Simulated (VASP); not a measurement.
A run of VASP 6.6.1 is set up as follows.

Contents of INCAR:

```
PREC     = Accurate       # precision mode
ENCUT    = 600            # plane-wave cutoff, eV
EDIFF    = 1E-6           # SCF threshold, eV
ISMEAR   = 0              # smearing method
SIGMA    = 0.05           # smearing width, eV
LREAL    = False          # projectors in reciprocal space
LASPH    = True           # aspherical terms in the spheres
NELM     = 80             # most SCF steps
ALGO     = Normal         # electronic algorithm
ISIF     = 3              # what is computed and relaxed
LWAVE    = False          # write WAVECAR
LCHARG   = False          # write CHGCAR
GGA      = PE             # functional
IBRION   = 2              # ionic algorithm
NSW      = 60             # ionic steps
EDIFFG   = -0.02          # ionic threshold
LATTICE_CONSTRAINTS= .FALSE. .FALSE. .TRUE.
KPAR     = 8
```

File KPOINTS:

```
Automatic mesh
0
Gamma
  7 5 1
```

File POSCAR:

```
AlGaN2
1.0
    3.1869311255      0.0000000000      0.0000000000
    0.0000000000      4.5070012200      0.0000000000
    0.0000000000      0.0000000000     24.6464035661
Al N Ga
8 16 8
Direct
    0.0000000000      0.0000000000      0.0000000000
    0.5000000000      0.5000000000      0.0603469337
    0.0000000000      0.0000000000      0.1206938675
    0.5000000000      0.5000000000      0.1810408012
    0.0000000000      0.0000000000      0.2413877350
    0.5000000000      0.5000000000      0.3017346687
    0.0000000000      0.0000000000      0.3620816025
    0.5000000000      0.5000000000      0.4224285362
    0.0000000000      0.2500000000      0.0603469337
    0.5000000000      0.7500000000      0.0000000000
    0.0000000000      0.2500000000      0.1810408012
    0.5000000000      0.7500000000      0.1206938675
    0.0000000000      0.2500000000      0.3017346687
    0.5000000000      0.7500000000      0.2413877350
    0.0000000000      0.2500000000      0.4224285362
    0.5000000000      0.7500000000      0.3620816025
    0.0000000000      0.2500000000      0.5474285362
    0.5000000000      0.7500000000      0.4827754699
    0.0000000000      0.2500000000      0.6767346687
    0.5000000000      0.7500000000      0.6120816025
    0.0000000000      0.2500000000      0.8060408012
    0.5000000000      0.7500000000      0.7413877350
    0.0000000000      0.2500000000      0.9353469337
    0.5000000000      0.7500000000      0.8706938675
    0.0000000000      0.0000000000      0.4827754699
    0.5000000000      0.5000000000      0.5474285362
    0.0000000000      0.0000000000      0.6120816025
    0.5000000000      0.5000000000      0.6767346687
    0.0000000000      0.0000000000      0.7413877350
    0.5000000000      0.5000000000      0.8060408012
    0.0000000000      0.0000000000      0.8706938675
    0.5000000000      0.5000000000      0.9353469337
```

Potentials or basis: VASP PAW PBE potentials, release 64 (Al, N, Ga_d).

The run is started by

```console
$ cat potpaw_PBE.64/Al/POTCAR potpaw_PBE.64/N/POTCAR potpaw_PBE.64/Ga_d/POTCAR > POTCAR
$ mpirun -np 8 vasp_std > vasp.out
```

(1) Estimate the band gap on the k mesh.

(2) Estimate the space group after relaxing (to 0.05 Å).

(3) Estimate the relaxed cell.

(4) Estimate the relaxed volume.

Results:

(1) 2.02 eV, direct.

(2) Pmn2_1 (No. 31).

(3) a = 3.187 Å, b = 4.507 Å, c = 25.242 Å, α = 90.00°, β = 90.00°, γ = 90.00°.

(4) 11.33 Å³/atom.

The PBE cell relaxation behind this (32 atoms in its input) took 37 min (wall time) on 8 MPI ranks of Intel Xeon Platinum 8488C (Sapphire Rapids). The host was shared with other jobs, which can slow a run.
